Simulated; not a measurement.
Computed with DFT PBE, scalar-relativistic, plane waves, PAW. Cutoff 420 eV, Γ-centred meshes of about 0.25 Å⁻¹ or finer for metals and 0.3 Å⁻¹ for insulators (2π included), Gaussian smearing. Collinear spin where magnetic atoms keep a moment.

Temperature and zero-point effects are left out.

Two relaxed structures of HfTi2S4:

A. (ferromagnetic moments up to 0.6 μB)

Space group Cm (No. 8). a = 13.538 Å, b = 3.433 Å, c = 6.108 Å, α = 90.00°, β = 116.79°, γ = 90.00°
```csv
atom,site,symmetry,x,y,z
Hf,2a,m,0.7449,0.0000,0.7291
Ti,2a,m,0.9999,0.0000,0.9948
Ti,2a,m,0.7544,0.5000,0.2737
S,2a,m,0.8793,0.0000,0.5465
S,2a,m,0.6175,0.5000,0.4384
S,2a,m,0.6282,0.0000,0.9698
S,2a,m,0.8757,0.5000,0.0478
```

B. (no moments)

Space group P-3m1 (No. 164). a = 3.366 Å, b = 3.366 Å, c = 12.910 Å, α = 90.00°, β = 90.00°, γ = 120.00°
```tsv
atom	site	symmetry	x	y	z
Hf	1a	-3m.	0.0000	0.0000	0.0000
Ti	2c	3m.	0.0000	0.0000	0.7368
S	2d	3m.	0.6667	0.3333	0.8656
S	2d	3m.	0.6667	0.3333	0.3714
```

Task: Which is lower in energy, and by how much?

Result: A is lower, by 89 meV/atom. A has space group Cm (No. 8), 18.1 Å³/atom and no gap on its mesh; B has space group P-3m1 (No. 164), 18.1 Å³/atom and no gap. Counting S atoms around Hf and Ti (those within 1.25 times the shortest such distance or 1.15 times the sum of covalent radii), A and B both have Hf 6, Ti 6. Their magnetic states differ too, which can make part of the margin. Both come from trial cells of a structure search.

Weakly bound directions are ill-defined at this level, which has no dispersion term (P-3m1), and this can change margins and order among such cells. These runs have no spin–orbit coupling, which can matter for Hf. Trial moments fell under 0.15 μB along the way in P-3m1; another start might hold them. With atoms moved at random, B came back. A had no clear such test and can be a saddle point.

Time and hardware: 3 of the runs behind this (PBE cell relaxation; inputs of 7 atoms) needed 20 s to 12 min of wall time each, on one thread of Intel Xeon 6975P-C (Granite Rapids). Launch command: `dft run input.yaml --threads 1 --pin off --max-ram 2560MiB --backend cpu --events-out ev --progress --plain --runs-dir out`. The hosts were shared, and the program was a development build.
